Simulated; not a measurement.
Method: DFT PBE, scalar-relativistic, plane waves, PAW. All cells share a 420 eV cutoff and Γ-centred k meshes spaced about 0.3 Å⁻¹ or finer (0.25 for metals, 2π included). No spin polarisation.

These are static total energies at zero pressure.

Compare these two cells of Bi5O2, each relaxed at this level.

A.

```
CELL_PARAMETERS angstrom
-1.75646 1.75646 13.62725
1.75646 -1.75646 13.62725
1.75646 1.75646 -13.62725
ATOMIC_POSITIONS crystal
Bi 0.59427 0.59427 0.00000
Bi 0.80413 0.80413 0.00000
Bi 0.40573 0.40573 0.00000
Bi 0.19587 0.19587 0.00000
Bi 0.00000 0.00000 0.00000
O 0.71964 0.71964 0.00000
O 0.28036 0.28036 0.00000
```

B.

```
CELL_PARAMETERS angstrom
-3.94339 3.94339 2.83671
3.94339 -3.94339 2.83671
3.94339 3.94339 -2.83671
ATOMIC_POSITIONS crystal
Bi 0.61587 0.21055 0.82642
Bi 0.38413 0.78945 0.17358
Bi 0.78945 0.61587 0.40532
Bi 0.21055 0.38413 0.59468
Bi 0.00000 0.00000 0.00000
O 0.25000 0.75000 0.50000
O 0.75000 0.25000 0.50000
```

Problem. Which is lower in energy, and by how much?

Solution. They are level within the accuracy (under 1 meV/atom apart). A has space group I4/mmm (No. 139), 24.0 Å³/atom and no gap on its mesh; B has space group I4/m (No. 87), 25.2 Å³/atom and no gap. Counting Bi atoms around O (those within 1.25 times the shortest such distance or 1.15 times the sum of covalent radii; a plus sign parts nearer from farther groups), A has O 1+4 and B has O 4. Both come from trial cells of a structure search, whose lowest cell (I4/mmm, 25.2 Å³/atom) lies 63 meV/atom below the lower of the two.

For metals, differences of a few meV/atom aren't resolved. Spin–orbit coupling, which can matter for Bi, is left out. In I4/mmm, I4/m an odd number of electrons in the primitive cell allows no gap without spin; a larger cell or a magnetic state could open one. Cells relaxed within their symmetry can be saddle points. Some candidate types were left out of the draw beforehand, so a known form may be missing.

Time and hardware: 3 of the runs behind this (PBE cell relaxation; inputs of 7 atoms) needed 2.1 to 5.5 min of wall time each, on one thread of Intel Xeon Platinum 8488C (Sapphire Rapids). Launch command: `dft run input.yaml --threads 1 --pin off --max-ram 2560MiB --backend cpu --events-out ev --progress --plain --runs-dir out`. The hosts were shared, so the times are rough. The program was a development build.
